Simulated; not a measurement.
**LaIr2 (Fd-3m): the equilibrium volume**

At what volume is LaIr2 (Fd-3m) free of pressure? This structure was made by substitution into a known type, so it needn't be the compound's stable form.

Program: an electronic-structure code. Level of theory: DFT PBE, scalar-relativistic, plane waves, PAW. These are calculated values, not measurements.

1 further run of the same task is left out (set aside as unsound or not needed).

### 1 The starting structure

Symmetry: Fd-3m, No. 227, cubic system. The conventional cell has a = 7.772 Å, b = 7.772 Å, c = 7.772 Å, α = 90.00°, β = 90.00°, γ = 90.00°. Around La (site symmetry -43m) lie 12 Ir at 3.22 Å and 4 La at 3.37 Å. Ir (site symmetry -3m) has 6 Ir at 2.75 Å as nearest neighbours.

Coordinates:

```xyz
6
Lattice="0.0000 3.8859 3.8859 3.8859 0.0000 3.8859 3.8859 3.8859 0.0000" Properties=species:S:1:pos:R:3 pbc="T T T"
La    5.8289    5.8289    5.8289
La    3.8859    3.8859    3.8859
Ir    0.9715    0.9715    0.9715
Ir    0.9715    2.9144    2.9144
Ir    2.9144    0.9715    2.9144
Ir    2.9144    2.9144    0.9715
```

### 2 At the starting volume (PBE, 4×4×4 mesh)

input.yaml

```yaml
crystal:
  lattice:
    - [0.0, 3.8859256458, 3.8859256458]
    - [3.8859256458, 0.0, 3.8859256458]
    - [3.8859256458, 3.8859256458, 0.0]
  atoms:
    - { symbol: La, position: [0.75, 0.75, 0.75] }
    - { symbol: La, position: [0.5, 0.5, 0.5] }
    - { symbol: Ir, position: [0.125, 0.125, 0.125] }
    - { symbol: Ir, position: [0.625, 0.125, 0.125] }
    - { symbol: Ir, position: [0.125, 0.625, 0.125] }
    - { symbol: Ir, position: [0.125, 0.125, 0.625] }
basis:
  ecutwfc: 420
kpoints:
  mp_grid: { grid: [4, 4, 4] }
hamiltonian:
  xc: pbe
scf:
  occupations: { method: gaussian, width: 0.1 }
output:
  forces: true
  stress: true
  eigenvalues: true
```

The run is started by

```sh
> dft run input.yaml --threads 8 --pin off --max-ram 14336MiB --backend cpu --events-out ev --progress --plain --runs-dir out
```

Output:

```text
Warning: RAYON_NUM_THREADS=8 ignored (pool sized by the plan → 8); use --threads N
Engine: dft, aarch64-unknown-linux-gnu
Pseudopotentials: kind: paw
Pseudopotential: La, paw, valence charge 11, recommended cutoff 420 eV (normal), La.paw
Pseudopotential: Ir, paw, valence charge 17, recommended cutoff 420 eV (normal), Ir.paw
Functional definition: PBE
  parameter kappa = 0.804
  parameter beta = 0.06672455060314922
  exchange = pbe_x(kappa = kappa, mu = beta*pi^2/3)
  correlation = pbe_c(beta = beta)
Crystal: 6 atoms, lattice volume = 117.358 Å³
Basis set: ecut = 420 eV, 2277 PW (Γ), exchange–correlation on 80×80×80 points (8 copies of the dense FFT grid, shifted against one another)
Bands: 54, of which v1, the nominal top of the filled ones, is band 45 counted from 1 (44 counted from 0)
Symmetry: 48 space group operations
Space group: Fd-3m (ITA 227), of the structure as read, at distance tolerance 4.9e-5 Å
k-points: 8 of 64
Non-local potential: La, projectors of the file, l = 0: 3, l = 1: 2, l = 2: 2, l = 3: 3
Non-local potential: Ir, projectors of the file, l = 0: 3, l = 1: 2, l = 2: 2, l = 3: 1
PAW form: soft (Blöchl's): semilocal exchange-correlation on the pseudo side does not see the compensation charge
PAW one-centre angular grid: La, 590 points (default); XC on 64 Gauss nodes
PAW one-centre angular grid: Ir, 590 points (default); XC on 64 Gauss nodes
Initial density: superposition of atomic densities (neutral atoms: chi_scale 0, normalization atom), corrected by the library's trained network
Initial wavefunctions: pseudopotential atomic-orbital guess
Functional: x = pbe(κ = 0.804, μ = 0.2195149727645171), c = pbe(β = 0.06672455060314922)
SCF iter   1: F=—  HF=-60245.630855 eV  |F-HF|=—  |Δ(HF+E_count)|=         —  Δρ=3.23e-3  dr2=1.29e-2  ethr=1.77e-3  ⟨swp⟩=6.4  Hψ=1773  notcnv=0
preconditioner: auto → Kerker (q_TF=auto, 2.610 Å⁻¹)  [metal: Δε(μ)=0.057 eV  Ē_g=7.446 eV  σ=0.100 eV  W_gap=0.31  n_scr=26 (ndim 8)  ℏωp=25.2 eV  f_vac=0.000  D(μ)=5.50/eV (n_scr^D=58)]
SCF iter   2: F=—  HF=-60245.630916 eV  |F-HF|=—  |Δ(HF+E_count)|=   6.09e-5  Δρ=1.49e-3  dr2=1.66e-3  ethr=1.44e-5  ⟨swp⟩=2.5  Hψ=809  notcnv=0  defer=1
SCF iter   3: F=—  HF=-60245.631141 eV  |F-HF|=—  |Δ(HF+E_count)|=   2.26e-4  Δρ=5.68e-4  dr2=4.82e-4  ethr=1.84e-6  ⟨swp⟩=2.2  Hψ=664  notcnv=0  defer=1
SCF iter   4: F=—  HF=-60245.631123 eV  |F-HF|=—  |Δ(HF+E_count)|=   1.88e-5  Δρ=1.27e-4  dr2=3.93e-5  ethr=5.36e-7  ⟨swp⟩=2.0  Hψ=592  notcnv=0  defer=1
SCF iter   5: F=—  HF=-60245.631097 eV  |F-HF|=—  |Δ(HF+E_count)|=   2.51e-5  Δρ=2.23e-5  dr2=4.17e-7  ethr=4.37e-8  ⟨swp⟩=2.0  Hψ=595  notcnv=0  defer=1
SCF iter   6: F=-60245.631098 eV  HF=-60245.631098 eV  |F-HF|=8.64e-9  |Δ(HF+E_count)|=   2.10e-7  Δρ=4.76e-6  dr2=1.80e-8  ethr=1.11e-10  ⟨swp⟩=12.4  Hψ=2208  notcnv=0
SCF 1 converged in 6 iterations: F = -60245.631098 eV  dr2 = 1.80e-8
SCF converged after 6 iterations
Free energy (F): -60245.631098 eV
Harris-Foulkes:  -60245.631098 eV  (|F-HF|=8.64e-9)
Internal energy: -60245.603436 eV  (E = F + TS)
E sigma→0 (E₀):  -60245.617267 eV
Entropy (-TS):   -0.027661 eV (-4.610 meV/atom)
Fermi energy:    18.928433 eV
--- Per-component energies (eV) ---
  E_band       = -626.700244
  E_kinetic    = 2877.513595
  E_local      = -7022.476380  (includes V_loc(G=0)·N_el)
  E_nonlocal   = 487.161487
  E_hartree    = 2792.523336
  E_xc         = -1351.267933
  E_vxc        = -1496.386102  (∫ρ·V_xc dr)
  E_paw        = -47728.593970  (= ΣΔE_a)
  E_vpaw       = -1057.560061  (= ΣTr[D̂ρ^β])
  E_aug_tail   = 0.000209  (compensation charges beyond the density's cutoff)
  E_ewald      = -10300.463782
  E_smearing   = -0.027661  (= −TS)
  E_closure    = 0.000000  (closes the sum)
  Σ components = -60245.631098   (vs F -60245.631098, Δ=0.00e0)
--- Forces (eV/Å), atoms counted from 1 ---
  atom   1  La     0.00000000    -0.00000000     0.00000000
  atom   2  La    -0.00000000    -0.00000000     0.00000000
  atom   3  Ir     0.00000000    -0.00000000     0.00000000
  atom   4  Ir     0.00000000     0.00000000     0.00000000
  atom   5  Ir     0.00000000    -0.00000000     0.00000000
  atom   6  Ir     0.00000000    -0.00000000    -0.00000000
  max |Σ_I F_I| component: 2.02e-18 eV/Å
--- Stress (GPa, compression-positive) ---
       -2.020395       0.000000      -0.000000
        0.000000      -2.020395       0.000000
       -0.000000       0.000000      -2.020395
  P = ⅓ Tr σ = -2.0204 GPa (-20.204 kbar)
--- Band table (eV; the first three rows and the last of 8) ---
  k-point 0: bands = ["-72.7228", "-72.6854", "-72.6854", "-72.6854", "-30.1296", "-29.7461", "-29.7461", "-29.7461", "-29.5739", "-29.5739", "-29.4277", "-29.4277", "-29.4277", "-29.3725", "-29.3725", "-29.3725", "-13.2518", "-12.8142", "2.5539", "2.5539", "2.5539", "3.4690", "3.4690", "3.4690", "10.9385", "13.6407", "13.6407", "13.6407", "13.8109", "15.0680", "15.0680", "15.9889", "15.9889", "15.9889", "17.9780", "17.9780", "17.9780", "18.0190", "18.0190", "18.3015", "18.3015", "18.3015", "18.3667", "18.3667", "19.6497", "19.6497", "19.6497", "19.8202", "20.9375", "20.9375", "20.9375", "21.3368", "21.3368", "21.3368"]
  k-point 1: bands = ["-72.7189", "-72.6893", "-72.6854", "-72.6854", "-30.0793", "-29.7476", "-29.7270", "-29.7270", "-29.5599", "-29.5599", "-29.4807", "-29.4414", "-29.4414", "-29.3929", "-29.3929", "-29.3724", "-13.2042", "-12.8621", "2.5207", "2.5207", "2.5525", "3.4285", "3.5196", "3.5196", "11.5579", "13.8853", "13.9269", "13.9269", "14.4203", "15.2805", "15.2805", "15.4885", "15.7815", "15.7815", "17.2960", "17.4223", "17.4223", "17.6453", "17.6453", "17.8282", "18.1884", "18.2656", "18.2656", "18.7042", "18.7042", "19.3955", "19.6568", "19.6568", "20.8516", "20.8516", "20.9364", "21.3576", "21.4338", "21.4338"]
  k-point 2: bands = ["-72.7135", "-72.6948", "-72.6854", "-72.6854", "-30.0172", "-29.7506", "-29.7074", "-29.7074", "-29.5439", "-29.5182", "-29.5182", "-29.4923", "-29.4923", "-29.4045", "-29.4045", "-29.3724", "-13.1385", "-12.9279", "2.4623", "2.4919", "2.4919", "3.5099", "3.5654", "3.5654", "12.3068", "14.2247", "14.2247", "14.5601", "14.7704", "15.3496", "15.7241", "15.7241", "15.9854", "16.1737", "16.1737", "16.2175", "16.2175", "16.2535", "17.1271", "17.1271", "18.0851", "18.1725", "18.1725", "18.7210", "18.7210", "19.6961", "19.6961", "19.9620", "20.9358", "21.2421", "21.2421", "21.3665", "21.3869", "21.6308"]
  k-point 7: bands = ["-72.7041", "-72.7041", "-72.6854", "-72.6854", "-29.8932", "-29.8932", "-29.6607", "-29.6607", "-29.5496", "-29.5496", "-29.5066", "-29.5066", "-29.4401", "-29.4401", "-29.4166", "-29.4166", "-13.0332", "-13.0332", "2.3284", "2.3284", "3.0156", "3.0156", "3.7105", "3.7105", "13.4064", "13.4064", "14.9170", "14.9170", "15.2270", "15.2270", "15.3104", "15.3104", "16.0856", "16.0856", "16.1175", "16.1175", "16.6113", "16.6113", "16.7243", "16.7243", "17.7876", "17.7876", "17.9133", "17.9133", "18.9070", "18.9070", "20.1548", "20.1548", "21.1074", "21.1074", "21.1298", "21.1298", "21.5752", "21.5752"]
```

Wall time 0.73 s (8 threads of Arm Neoverse V1, shared host); peak memory 0.53 GiB.

Read off: volume 19.560 Å³/atom, pressure -2.02 GPa, no gap.

(Part 1 of 2 ends here.)
